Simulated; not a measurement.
The calculation used DFT PBE, scalar-relativistic, plane waves, PAW. Settings: cutoff 420 eV, Γ-centred meshes spaced at most about 0.3 Å⁻¹, and about 0.25 Å⁻¹ or finer for metals (2π included), Gaussian smearing. No spin polarisation.

Temperature and zero-point effects are left out.

**Question.** Which of these relaxed structures of Sr3Zn2H is the lowest in energy?
1. Space group P4/mmm (No. 123), tetragonal, a = 7.040 Å, c = 4.677 Å. Around Sr on a site of symmetry mmm lie 2 Sr at 3.52 Å and 2 Zn at 3.52 Å; around Sr on a site of symmetry 4/mmm lie 2 H at 2.34 Å and 4 Sr at 3.52 Å; Zn on its first site has 2 Zn at 2.34 Å; H has 2 Sr at 2.34 Å; 1 more site not described.
2. Space group P-6m2 (No. 187), hexagonal, a = 9.152 Å, c = 4.663 Å. Sr is surrounded by 1 H at 2.36 Å, 2 Zn at 3.16 Å and 2 Sr at 4.08 Å; Zn is surrounded by 2 Zn at 2.29–2.38 Å and 3 Sr at 3.16 Å; H has 3 Sr at 2.36 Å.
3. Space group P6/mmm (No. 191), hexagonal, a = 5.741 Å, c = 6.167 Å. Sr on a site of symmetry -6m2 is surrounded by 2 Zn at 3.08 Å, 3 Sr at 3.31 Å and 3 H at 3.31 Å; Sr on a site of symmetry 6/mmm has 2 H at 3.08 Å and 6 Zn at 3.31 Å; Zn has 2 Sr at 3.08 Å, 3 Zn at 3.31 Å and 3 Sr at 3.31 Å; around H lie 2 Sr at 3.08 Å and 6 Sr at 3.31 Å.
4. Space group P4/mmm (No. 123), tetragonal, a = 3.778 Å, c = 11.692 Å. Around Sr on a site of symmetry 4mm lie 4 H at 3.28 Å, 4 Zn at 3.33 Å and 6 Sr at 3.78–3.95 Å; around Sr on a site of symmetry 4/mmm lie 8 Zn at 3.32 Å and 6 Sr at 3.78–3.95 Å; around Zn lie 8 Sr at 3.32–3.33 Å, 5 Zn at 3.78–3.94 Å and 1 H at 3.88 Å; around H lie 8 Sr at 3.28 Å, 4 H at 3.78 Å and 2 Zn at 3.88 Å.
5. Space group P4mm (No. 99), tetragonal, a = 5.131 Å, c = 8.628 Å. Sr on a site of symmetry 2mm has 4 Zn at 3.22–3.31 Å and 4 Sr at 3.63 Å; around Sr on a site of symmetry 4mm lie 1 Zn at 3.23 Å and 4 H at 3.64 Å; around Zn on its first site lie 5 Sr at 3.22–3.23 Å; H is surrounded by 1 Zn at 1.65 Å and 4 Sr at 3.64 Å; 1 more site not described.

**Answer.** 4. The next of these, cell 3, lies 226 meV/atom higher. Counting Sr or Zn atoms around H (for each partner element, those within 1.25 times its shortest distance or 1.15 times the sum of covalent radii, where it is the nearest in units of that sum or under 1.3; the shortest distance is added where it is long for a bond): cell 4 has H 8 from 3.3 Å; cell 3 has H 8; cell 5 has H 1; cell 2 has H 3; cell 1 has H 2. All come from invented guesses.

With hydrogen, zero-point motion can shift such differences by 10 meV/atom or more. Cells relaxed within their symmetry can be saddle points. Some types were kept out of the candidates beforehand, so the set may lack a known form.
